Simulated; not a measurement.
Level of theory: DFT PBE, scalar-relativistic, plane waves, PAW. All cells share a 420 eV cutoff and Γ-centred k meshes spaced about 0.3 Å⁻¹ or finer (0.25 for metals, 2π included). No spin polarisation.

Temperature and zero-point effects are left out.

Two forms of Si2P were relaxed alike.

A.

```yaml
crystal:
  lattice:
    - [3.64059, 0.00000, 0.00000]
    - [-1.82029, 3.15284, 0.00000]
    - [0.00000, 0.00000, 11.71261]
  atoms:
    - { symbol: Si, position: [0.33333, 0.66667, 0.24033] }
    - { symbol: Si, position: [0.66667, 0.33333, 0.75967] }
    - { symbol: Si, position: [0.33333, 0.66667, 0.03829] }
    - { symbol: Si, position: [0.66667, 0.33333, 0.96171] }
    - { symbol: P, position: [0.66667, 0.33333, 0.32400] }
    - { symbol: P, position: [0.33333, 0.66667, 0.67600] }
```

B.

```yaml
crystal:
  lattice:
    - [3.47619, 0.00000, 0.00000]
    - [-1.73809, 3.01047, 0.00000]
    - [0.00000, 0.00000, 4.50168]
  atoms:
    - { symbol: Si, position: [0.66667, 0.33333, 0.82319] }
    - { symbol: Si, position: [0.33333, 0.66667, 0.17681] }
    - { symbol: P, position: [0.00000, 0.00000, 0.50000] }
```

Task: Which would you expect to be lower, and how large is the difference?

Result: A is lower, by 243 meV/atom. A has space group P-3m1 (No. 164), 22.4 Å³/atom and a gap of 0.67 eV on its mesh; B has the anti-cadmium iodide type, space group P-3m1 (No. 164), 15.7 Å³/atom and no gap. Counting P atoms around Si (those within 1.25 times the shortest such distance or 1.15 times the sum of covalent radii; the shortest distance is added where it is long for a bond; a slash parts the counts of unlike sites), A has Si 3/4 from 4.0 Å and B has Si 3. A holds Si–Si nets (shortest 2.29 Å); in B the shortest Si–Si distance is 2.56 Å, near bonding range too. Both come from trial cells of a structure search.

No dispersion correction is applied, so the spacing and binding between layers, chains or molecules are poorly described (P-3m1 at 22.4 Å³/atom), and this can change margins and order among such cells. Kohn–Sham gaps at this level usually fall short of measured ones. In P-3m1 at 15.7 Å³/atom an odd number of electrons in the primitive cell allows no gap without spin; a larger cell or a magnetic state could open one. With atoms moved at random, A came back. B had no clear such test and can be a saddle point.

Wall times, where recorded: PBE cell relaxation (2 runs, 3 to 6 atoms), 16 to 65 s each on one thread; PBE phonon run, 3.4 min on 3 threads. They ran on Intel Xeon Platinum 8488C (Sapphire Rapids). Launch command of the longest: `dft run input.yaml --threads 3 --pin off --max-ram 7680MiB --backend cpu --events-out ev --progress --plain --runs-dir out`. The times give a sense of scale, and aren't a controlled comparison. The hosts were shared with other jobs. The program was a development build.
